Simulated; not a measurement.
An input:

```yaml
crystal:
  lattice:
    - [4.4193523672, 0.0, 0.0]
    - [-2.2096761836, 3.8272714182, 0.0]
    - [0.0, 0.0, 2.6397141771]
  atoms:
    - { symbol: Au, position: [1.0, 1.0, 0.0] }
    - { symbol: Au, position: [0.3333333333, 0.6666666667, 0.5] }
    - { symbol: Au, position: [0.6666666667, 0.3333333333, 0.5] }
hamiltonian:
  xc: lda
  pseudopotentials:
    kind: paw
    paw:
      Au: "pseudopotentials/Au.paw"
basis:
  ecutwfc: 420
  fft_grid_basis: typed
kpoints:
  mp_grid: { grid: [11, 11, 15], shift: [0, 0, 0] }
magnetization:
  spin_polarized: false
scf:
  occupations: { method: fermi_dirac, width: 0.1 }
output:
  stress: true
```

and its output:

```
Warning: the record states the generating functional pbe (its physics header spells it `PBE`), which answers neither for hamiltonian.xc's functional nor for the lda family's — results may be inconsistent (PPs are generated against a specific XC)
Engine: dft, aarch64-unknown-linux-gnu
Pseudopotentials: kind: paw
Pseudopotential: Au, paw, valence charge 19, recommended cutoff 420 eV (normal) 
Functional definition: SPW92
  exchange = slater_x
  correlation = pw_c
Crystal: 3 atoms, lattice volume = 44.648 Å³
Basis set: ecut = 420 eV, 903 PW (Γ)
Bands: 33, of which v1, the nominal top of the filled ones, is band 29 counted from 1 (28 counted from 0)
Symmetry: 24 space group operations
Space group: P6/mmm (ITA 191), of the structure as read, at distance tolerance 3.5e-5 Å
k-points: 128 of 1815
Non-local potential: Au, projectors of the file, l = 0: 3, l = 1: 2, l = 2: 2, l = 3: 1
PAW form: soft (Blöchl's): semilocal exchange-correlation on the pseudo side does not see the compensation charge
PAW frozen core: Au, regenerated for the run's functional, and the local potential with it (the file was generated under x = pbe(κ = 0.804, μ = 0.2195149727645171), c = pbe(β = 0.06672455060314922))
PAW one-centre angular grid: Au, 590 points (default); XC on 64 Gauss nodes
Initial density: superposition of atomic densities (neutral atoms: chi_scale 0, normalization atom), corrected by the library's trained network
Initial wavefunctions: pseudopotential atomic-orbital guess
Functional: x = slater, c = lda
SCF iter   1: F=—  HF=-38594.084395 eV  |F-HF|=—  |Δ(HF+E_count)|=         —  Δρ=8.43e-3  dr2=1.78e-2  ethr=1.77e-3  ⟨swp⟩=5.3  Hψ=14097  notcnv=0
SCF iter   2: F=—  HF=-38594.081808 eV  |F-HF|=—  |Δ(HF+E_count)|=   2.59e-3  Δρ=4.66e-3  dr2=5.58e-3  ethr=3.12e-5  ⟨swp⟩=2.1  Hψ=7171  notcnv=0
SCF iter   3: F=—  HF=-38594.079912 eV  |F-HF|=—  |Δ(HF+E_count)|=   1.90e-3  Δρ=2.13e-4  dr2=9.20e-6  ethr=9.78e-6  ⟨swp⟩=2.0  Hψ=6106  notcnv=0
SCF iter   4: F=—  HF=-38594.079927 eV  |F-HF|=—  |Δ(HF+E_count)|=   1.49e-5  Δρ=7.41e-5  dr2=2.30e-6  ethr=1.61e-8  ⟨swp⟩=2.0  Hψ=7895  notcnv=0
iter 5 did not close the SCF: its close was put off for the readings that it lacked (scf_convergence_deferred on its scf_iter line)
SCF iter   5: F=-38594.079927 eV  HF=-38594.079927 eV  |F-HF|=6.05e-8  |Δ(HF+E_count)|=   4.19e-7  Δρ=1.66e-5  dr2=9.16e-8  ethr=4.04e-9  ⟨swp⟩=2.6  Hψ=7349  notcnv=0
SCF iter   6: F=-38594.079927 eV  HF=-38594.079927 eV  |F-HF|=1.38e-10  |Δ(HF+E_count)|=   1.41e-8  Δρ=3.03e-6  dr2=1.07e-9  ethr=1.61e-10  ⟨swp⟩=2.0  Hψ=15473  notcnv=0
SCF 1 converged in 6 iterations: F = -38594.079927 eV  dr2 = 1.07e-9
SCF converged after 6 iterations
Free energy (F): -38594.079927 eV
Harris-Foulkes:  -38594.079927 eV  (|F-HF|=1.38e-10)
Internal energy: -38594.051118 eV  (E = F + TS)
E sigma→0 (E₀):  -38594.065522 eV
Entropy (-TS):   -0.028809 eV (-9.603 meV/atom)
Fermi energy:    24.300747 eV
--- Per-component energies (eV) ---
  E_band       = -450.281853
  E_kinetic    = 1828.726936
  E_local      = -4550.172242  (includes V_loc(G=0)·N_el)
  E_nonlocal   = 243.655369
  E_hartree    = 1981.147320
  E_xc         = -686.274123
  E_vxc        = -833.074948  (∫ρ·V_xc dr)
  E_paw        = -28270.957676  (= ΣΔE_a)
  E_vpaw       = -1101.715195  (= ΣTr[D̂ρ^β])
  E_aug_tail   = 0.004008  (compensation charges beyond the density's cutoff)
  E_ewald      = -9141.748862
  E_core_change = 1.568153  (= ΣΔE_core)
  E_smearing   = -0.028809  (= −TS)
  E_closure    = 0.000000  (closes the sum)
  Σ components = -38594.079927   (vs F -38594.079927, Δ=0.00e0)
--- Stress (GPa, compression-positive) ---
       34.118560       0.000000       0.000000
       -0.000000      34.118560       0.000000
       -0.000000       0.000000      32.999728
  P = ⅓ Tr σ = 33.7456 GPa (337.456 kbar)
```

Time and hardware: the run behind this (3 atoms in its input) needed 5.8 s of wall time on 2 threads (processor not recorded). The program was a development build.
